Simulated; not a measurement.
**ThSi (FeB type): equation of state**

The task here is to estimate one member of a computed series from the others.

Program: an electronic-structure code. Level of theory: DFT PBE, scalar-relativistic, plane waves, PAW. These are calculated values, not measurements.

## Starting point

Symmetry: Pnma, No. 62, orthorhombic system. Conventional cell: a = 7.924 Å, b = 4.157 Å, c = 5.900 Å, α = 90.00°, β = 90.00°, γ = 90.00°. Th (site symmetry m) has 7 Si at 3.05 to 3.21 Å as nearest neighbours. Around Si (site symmetry m) lie 2 Si at 2.64 Å and 7 Th at 3.05 to 3.21 Å.

Coordinates:

```xyz
8
Lattice="7.9239 0.0000 0.0000 0.0000 4.1573 0.0000 0.0000 0.0000 5.8996" Properties=species:S:1:pos:R:3 pbc="T T T"
Th    6.4996    1.0393    0.7331
Th    2.5376    1.0393    2.2167
Th    1.4243    3.1180    5.1665
Th    5.3863    3.1180    3.6830
Si   -0.3026    1.0393    3.7063
Si    3.6594    1.0393    5.1432
Si    8.2265    3.1180    2.1934
Si    4.2646    3.1180    0.7564
```

This cell comes from an earlier session at PBE: 24.294 Å³/atom at 0.00 GPa, on a 4×8×6 mesh.

Volume factors to run: 0.980, 1.020, 0.960, 1.040, 1.070, 1.100, 0.945.

The first run:

input.yaml

```yaml
crystal:
  lattice:
    - [7.8707470371, 0.0, 0.0]
    - [0.0, 4.1294292422, 0.0]
    - [0.0, 0.0, 5.8600499758]
  atoms:
    - { symbol: Th, position: [0.8202495778, 0.25, 0.1242680722] }
    - { symbol: Th, position: [0.3202495778, 0.25, 0.3757319278] }
    - { symbol: Th, position: [0.1797504222, 0.75, 0.8757319278] }
    - { symbol: Th, position: [0.6797504222, 0.75, 0.6242680722] }
    - { symbol: Si, position: [-0.0381878036, 0.25, 0.6282177568] }
    - { symbol: Si, position: [0.4618121964, 0.25, 0.8717822432] }
    - { symbol: Si, position: [1.0381878036, 0.75, 0.3717822432] }
    - { symbol: Si, position: [0.5381878036, 0.75, 0.1282177568] }
basis:
  ecutwfc: 420
  ecutrho_ratio: 4
kpoints:
  mp_grid: { grid: [4, 8, 6] }
hamiltonian:
  xc: pbe
scf:
  occupations: { method: gaussian, width: 0.05 }
output:
  forces: true
  stress: true
  eigenvalues: true
relax:
  f_tol: 0.01
  max_steps: 40
  cell: { stress_tol: 0.1, fix: [volume] }
```

The run is started by

```bash
$ dft run input.yaml --threads 4 --pin off --max-ram 8192MiB --backend cpu --events-out ev --progress --plain --runs-dir out
```

Steps of the session up to this table: At 0.980 of the relaxed volume; At 1.020 of the relaxed volume; Scaling the volume by 0.960; Volume × 1.040; At 1.070 of the relaxed volume; Scaling the volume by 1.100; At 0.945 of the relaxed volume.

One table of the session follows, with a row left open; its other results are not shown here.

It belongs to the step «Energy and pressure against volume». 

| volume (Å³/atom) | energy (meV/atom) | pressure (GPa) |
| --- | --- | --- |
| 22.957 | 23.75 | 5.88 |
| 23.322 | 12.38 | 4.16 |
| 23.808 | 3.04 | 2.00 |
| 24.294 | 0.00 | 0.00 |
| 24.779 | 2.82 | -1.83 |
| 25.265 | ? | ? |
| 25.994 | 31.87 | -5.67 |
| 26.723 | 62.00 | -7.52 |

**Question.** Estimate the row for volume (Å³/atom) = 25.265.

Worked estimate for «energy (meV/atom)». A straight line through the neighbours (24.779, 2.82) and (25.994, 31.87) gives 2.82 + (31.87 − 2.82) × (25.265 − 24.779) / (25.994 − 24.779) = 14.44; a parabola fitted to 4 rows on both sides gives 11.17.

**Answer.** energy (meV/atom): 10.91; pressure (GPa): -3.48. In «energy (meV/atom)» the line misses by +3.53 and the parabola by +0.26.

Wall times with 8 atoms in the input, where recorded: PBE fixed-volume relaxation (7 runs), 50 to 62 s each; PBE single point, 72 s. They ran on 4 threads of Arm Neoverse V1. This isn't a like-for-like benchmark. The hosts were shared with other jobs. The program was a development build.
